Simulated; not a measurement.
An input:

```yaml
crystal:
  lattice:
    - [14.0, 0.0, 0.0]
    - [0.0, 14.4, 0.0]
    - [0.0, 0.0, 14.8]
  atoms:
    - { symbol: Pb, position: [0.5, 0.5, 0.5], spin: 0.01 }
  symmetry: { detect: false, time_reversal: true }
hamiltonian:
  xc: pbe
  pseudopotentials:
    kind: paw
    paw:
      Pb: "pseudopotentials/Pb.paw"
basis:
  ecutwfc: 420
  fft_grid_basis: typed
kpoints:
  mp_grid: { grid: [1, 1, 1], shift: [0, 0, 0] }
magnetization:
  spin_polarized: true
scf:
  occupations: { method: fermi_dirac, width: 0.01 }
output:
  write_density: true
  write_potential: true
  elf: true
  volumetric_format: npy
```

Output

```
Engine: dft, x86_64-unknown-linux-gnu
Pseudopotentials: kind: paw
Pseudopotential: Pb, paw, valence charge 14, recommended cutoff 420 eV (normal) 
Functional definition: PBE
  parameter kappa = 0.804
  parameter beta = 0.06672455060314922
  exchange = pbe_x(kappa = kappa, mu = beta*pi^2/3)
  correlation = pbe_c(beta = beta)
Crystal: 1 atoms, lattice volume = 2983.680 Å³
Basis set: ecut = 420 eV, 58327 PW (Γ)
Bands: 12, of which v1, the nominal top of the filled ones, is band 7 counted from 1 (6 counted from 0)
Symmetry: 1 space group operations
k-points: 1
Non-local potential: Pb, projectors of the file, l = 0: 2, l = 1: 2, l = 2: 2, l = 3: 2
PAW form: soft (Blöchl's): semilocal exchange-correlation on the pseudo side does not see the compensation charge
PAW one-centre angular grid: Pb, 590 points (default); XC on 64 Gauss nodes
Initial density: superposition of atomic densities (neutral atoms: chi_scale 0, normalization atom)
Starting moments: Σ|m| = 0.01 μB on 1 of 1 site
Initial wavefunctions: pseudopotential atomic-orbital guess
Functional: x = pbe(κ = 0.804, μ = 0.2195149727645171), c = pbe(β = 0.06672455060314922)
iter 1 solved again at ethr=6.55e-7 eV; its pass at ethr=3.10e-3 eV (dr2=9.17e-5 eV) is discarded
SCF iter   1: F=—  HF=-11902.896370 eV  |F-HF|=—  |Δ(HF+E_count)|=         —  Δρ=1.74e-4 (↑1.72e-4 ↓1.74e-4)  dr2=8.20e-5  dr2_m=8.06e-4  M=0.153 μB ∫|m|=0.153 μB  β_m=1.00  ethr=6.55e-7  ⟨swp⟩=6.0  Hψ=270  notcnv=0
spin=Collinear: Resta preconditioning applied to the charge; magnetization (m = ρ↑ − ρ↓) channel mixes plain (no charge-response kernel on spin).
SCF iter   2: F=—  HF=-11902.961924 eV  |F-HF|=—  |Δ(HF+E_count)|=   6.56e-2  Δρ=2.26e-3 (↑2.26e-3 ↓2.26e-3)  dr2=1.45e-5  dr2_m=1.40e-1  M=1.998 μB ∫|m|=1.998 μB  β_m=1.00  ethr=5.86e-7  ⟨swp⟩=7.0  Hψ=72  notcnv=0
SCF iter   3: F=—  HF=-11903.473746 eV  |F-HF|=—  |Δ(HF+E_count)|=   5.12e-1  Δρ=2.76e-4 (↑2.76e-4 ↓2.72e-4)  dr2=1.92e-3  dr2_m=1.95e-3  M=2.000 μB ∫|m|=2.000 μB  β_m=1.00  ethr=1.03e-7  ⟨swp⟩=10.0  Hψ=124  notcnv=0
SCF iter   4: F=—  HF=-11903.474875 eV  |F-HF|=—  |Δ(HF+E_count)|=   1.13e-3  Δρ=1.26e-4 (↑1.26e-4 ↓4.36e-5)  dr2=2.58e-3  dr2_m=7.64e-5  M=2.000 μB ∫|m|=2.000 μB  β_m=1.00  ethr=1.03e-7  ⟨swp⟩=4.5  Hψ=73  notcnv=0  defer=2
SCF iter   5: F=—  HF=-11903.475618 eV  |F-HF|=—  |Δ(HF+E_count)|=   7.43e-4  Δρ=4.74e-4 (↑4.74e-4 ↓6.07e-5)  dr2=1.85e-2  dr2_m=1.29e-3  M=2.000 μB ∫|m|=2.001 μB  β_m=1.00  ethr=1.03e-7  ⟨swp⟩=3.5  Hψ=52  notcnv=0  defer=2
SCF iter   6: F=—  HF=-11903.489238 eV  |F-HF|=—  |Δ(HF+E_count)|=   1.36e-2  Δρ=1.70e-3 (↑1.70e-3 ↓2.00e-4)  dr2=2.27e-1  dr2_m=1.58e-2  M=2.000 μB ∫|m|=2.009 μB  β_m=1.00  ethr=1.03e-7  ⟨swp⟩=4.5  Hψ=82  notcnv=0  defer=2
SCF iter   7: F=—  HF=-11903.543989 eV  |F-HF|=—  |Δ(HF+E_count)|=   5.48e-2  Δρ=1.55e-3 (↑1.55e-3 ↓7.73e-4)  dr2=3.29e-1  dr2_m=5.93e-3  M=2.000 μB ∫|m|=2.012 μB  β_m=1.00  ethr=1.03e-7  ⟨swp⟩=6.5  Hψ=85  notcnv=0  defer=2
...
SCF 1 converged in 61 iterations: F = -11903.475808 eV  dr2 = 2.82e-10
iteration 61: the least curvature of the free energy that was read at this close is 0.378 (0.921 in the run's own bands): not negative
smearing (spin ↑): bands 6 to 8 share 2.000 electrons (bands counted from 0; each is filled to between 0.6663 and 0.6670 of a full level; at each k-point the levels lie within 3.4e-5 eV, against a smearing width of 0.0100 eV). The entropy term TS of this state is 0.0191 eV
WARN: The output density's exchange-correlation potential varies sharply where the density is thin. Do not read a vacuum level from v_tot or v_xc, or from such a field of the output density. On a cell that repeats whose density bears no net charge and no dipole along the vacuum's axis use v_es (v_loc + v_h of the components); under efield.dipole_correction with no amplitude use v_es + v_field, which holds any external_charges[].barrier, or the levels of the report's work_function block, which leave it out; under a non-zero efield.amplitude the vacuum is tilted and has no level; on a cell that repeats and bears such a dipole with no correction it is tilted too, and efield.dipole_correction with no amplitude gives each side of its ramp a level where efield: is served; in a cell that repeats whose density bears a net charge (total_charge, or a fill off its count) it is curved and has none; of a slab under crystal.periodic whose density bears no net charge use v_es, which has a level on each side, short of where the two are joined; of another it falls or rises all the way out and has none; of a slab beside external_charges read slab_vacuum_level instead, which it has where they leave it neutral. The grid or the basis barely resolves most such structure, and the values can differ between equally converged runs; as a rule a tighter scf.convergence.dr2_threshold does not remove it. Where the density itself ripples (under the LDA too) a higher basis.ecutwfc lessens it. The files hold the spikes' plane waves up to the density's cutoff. Files: v_tot_of_output_density and the like, and their columns of v_z.tsv (output.write_potential); v_xc_of_output_density and the like, and their columns of v_comp_z.tsv (output.write_potential_components). Measured: with its Gaussian average of σ = 0.25 Å subtracted twice, the exchange-correlation potential is over 0.1 eV at 7248 of the grid points where the equally averaged density (valence and model cores) is under 1e-3 e/Å³, and 3.49 eV at the most among them, at an averaged density of 2.7e-4 e/Å³. The input density's (outcome.potential() and, of a run that writes arrays, v_tot and v_xc) is over 0.1 eV, so measured, at 7213 points of its own thin density, 3.49 eV at the most. See output.write_potential in the manual, Limitations
SCF converged after 61 iterations
Magnetization: 2.0000 μB (8.0000 up, 6.0000 down)
Absolute magnetization: 2.0218 μB (∫|ρ↑−ρ↓|, with the PAW one-centre terms)
Spin contamination: 0.0010 ħ² per cell (⟨S²⟩ above its minimum at these occupations)
Per-site moments (μB) at R_I (Å): [(1.999804584848614, 5.775)]
Free energy (F): -11903.475808 eV
Harris-Foulkes:  -11903.475808 eV  (|F-HF|=1.71e-10)
Internal energy: -11903.456712 eV  (E = F + TS)
E sigma→0 (E₀):  -11903.466260 eV
Entropy (-TS):   -0.019095 eV (-19.095 meV/atom)
Fermi energy:    -3.769754 eV
--- Per-component energies (eV) ---
  E_band       = -239.618099
  E_kinetic    = 287.164599
  E_local      = -2864.549071  (includes V_loc(G=0)·N_el)
  E_nonlocal   = 349.632576
  E_hartree    = 1225.643352
  E_xc         = -218.082018
  E_vxc        = -128.735747  (∫ρ·V_xc dr)
  E_paw        = -10405.364503  (= ΣΔE_a)
  E_vpaw       = -334.417133  (= ΣTr[D̂ρ^β])
  E_aug_tail   = 0.000049  (compensation charges beyond the density's cutoff)
  E_ewald      = -277.901696
  E_smearing   = -0.019095  (= −TS)
  E_closure    = 0.000000  (closes the sum)
  Σ components = -11903.475808   (vs F -11903.475808, Δ=0.00e0)
--- Band table (eV) ---
  k-point 0 ↑: bands = ["-20.9646", "-20.9646", "-20.9645", "-20.9644", "-20.9644", "-12.2114", "-3.7767", "-3.7767", "-3.7767", "-0.6052", "0.3935", "0.4169"]
  k-point 0 ↓: bands = ["-20.7667", "-20.7667", "-20.7665", "-20.7664", "-20.7664", "-11.1981", "-2.5475", "-2.5473", "-2.5471", "0.0457", "0.7124", "0.8089"]
```

Command:

```sh
dft run input.yaml --threads 4 --pin off --max-ram 8192MiB --backend cpu --events-out ev --progress --plain --runs-dir out
```

On 4 threads of Intel(R) Xeon(R) Platinum 8375C CPU @ 2.90GHz (Ice Lake) (shared host) this took about 74 s of wall time and 260 s of CPU time, with 1.6 GiB at the peak.
